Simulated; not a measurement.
This script drives the program, Python API.

The script, `run_prototypes.py`:
```python
"""Ir3Rh on common prototypes, each relaxed."""

import warnings

import dft
import numpy as np
import spglib


def fe3al(A, B, a):
    return (
        dft.Lattice.fcc(a)
        .space_group(225)
        .atom(A, (0, 0, 0))
        .atom(B, (0.5, 0.5, 0.5))
        .atom(B, (0.25, 0.25, 0.25))
        .primitive()
    )


def cu3au(first, second, a):
    return (
        dft.Lattice.cubic(a)
        .space_group(221)
        .atom(first, (0, 0, 0))
        .atom(second, (0, 0.5, 0.5))
    )


def reo3(first, second, a):
    return (
        dft.Lattice.cubic(a)
        .space_group(221)
        .atom(first, (0, 0, 0))
        .atom(second, (0.5, 0, 0))
    )


def compute(name, crystal, relax=True):
    calc = (
        crystal.calculation()
        .functional("r2scan", dispersion="d3bjatm")
        .basis(550)
        .kpoints(spacing=0.27)  # sampling of the Brillouin zone
        .occupations("fermi_dirac", width=0.05)
        .stress()
        .band_table()  # levels at the mesh points
    )
    if relax:
        calc = calc.relax(force_tolerance=0.03, max_steps=40, cell=True)
    return calc.run(threads=1)

def bulk_modulus(name, outcome, step=0.01):
    # B = -V dP/dV from the pressures of two uniformly scaled cells, atoms held at their fractions
    pressure = []
    for factor in (1 - step, 1.0, 1 + step):
        cell = dft.Crystal(lattice=dft.Lattice.of(outcome.lattice.cell_ang * factor ** (1 / 3)))
        for site in outcome.report["lattice"]["sites"]:
            cell = cell.atom(site["symbol"], site["position_frac"])
        pressure.append(np.trace(compute(name, cell, relax=False).report["stress_gpa"]) / 3)
    slope, bend = (pressure[0] - pressure[2]) / (2 * step), abs(pressure[0] + pressure[2] - 2 * pressure[1])
    # a jump of mesh or basis between the cells shows as a kink: no modulus then
    return float(slope) if bend < 12 * step**2 * abs(slope) + 0.15 and abs(pressure[1]) < 1.5 else float("nan")

def relaxed_twice(name, crystal):
    # the second pass draws mesh and plane waves anew for the relaxed cell
    first = compute(name, crystal)
    again = dft.Crystal(lattice=dft.Lattice.of(first.lattice.cell_ang))
    for site in first.report["lattice"]["sites"]:
        again = again.atom(site["symbol"], site["position_frac"])
    return compute(name, again)


def pressure_gpa(outcome):
    return float(np.trace(outcome.report["stress_gpa"]) / 3)


def space_group(outcome):
    sites = outcome.report["lattice"]["sites"]
    kinds = sorted({site["symbol"] for site in sites})
    cell = (outcome.lattice.cell_ang, [site["position_frac"] for site in sites], [kinds.index(site["symbol"]) for site in sites])
    return spglib.get_spacegroup(cell, symprec=0.01)


def volume_per_atom(outcome):
    return abs(np.linalg.det(outcome.lattice.cell_ang)) / len(outcome.lattice.sites)


def main() -> None:
    # starting lattice constants are rough guesses; the relaxation finds the rest
    warnings.simplefilter("ignore", dft.DeckWarning)

    phases = {}
    phases["Fe3Al"] = fe3al("Rh", "Ir", 6.1)
    phases["Cu3Au"] = cu3au("Rh", "Ir", 3.84)
    phases["ReO3"] = reo3("Rh", "Ir", 4.19)

    done = {name: relaxed_twice(name, crystal) for name, crystal in phases.items()}

    energy = {name: o.report["energy_sigma0_ev"] / len(o.lattice.sites) for name, o in done.items()}
    lowest = min(energy.values())
    rows = [(name, len(o.lattice.sites), 1000 * (energy[name] - lowest), pressure_gpa(o), space_group(o), volume_per_atom(o), bulk_modulus(name, o)) for name, o in done.items()]
    rows.sort(key=lambda row: row[2])
    print("     phase       atoms  dE (meV/atom)     P (GPa)  space group  V (A^3/atom)     B (GPa)")
    for row in rows:
        print(f"{str(row[0]):>10}  {row[1]:10d}  {row[2]:13.1f}  {row[3]:10.2f}  {str(row[4]):>11}  {row[5]:12.3f}  {row[6]:10.0f}")
    print("lowest in energy:", rows[0][0])


if __name__ == "__main__":
    main()
```

It is started by `python run_prototypes.py`. Estimate its wall time and peak memory on 1 thread of Arm Neoverse V2, with other jobs on the host.

It took about 4.1 min, with a peak of 0.73 GiB, for 15 runs of the engine.

```console
$ python run_prototypes.py
     phase       atoms  dE (meV/atom)     P (GPa)  space group  V (A^3/atom)     B (GPa)
     Cu3Au           4            0.0       -0.00  Pm-3m (221)        14.012         361
     Fe3Al           4          579.3        0.01  Fm-3m (225)        14.448         324
      ReO3           4         2912.0        0.00  Pm-3m (221)        25.449         125
lowest in energy: Cu3Au
```

Reading the output:
- The run is spin-unpolarised.
- Dispersion corrections can be off by several per cent in the lattices of metals, and by several GPa in the pressure at a fixed cell.
- For the metals among these phases the mesh is modest: differences between phases can be off by up to 40 meV an atom.
- Pressure is positive in compression.
- Spin-orbit coupling, which matters for elements this heavy, is left out.
- The cells are built on prototypes, so most aren't the phase found in nature. Rows bear the name of their start, and a relaxation keeps or raises the symmetry. Differences under about 40 meV an atom lie within the error of mesh and functional.
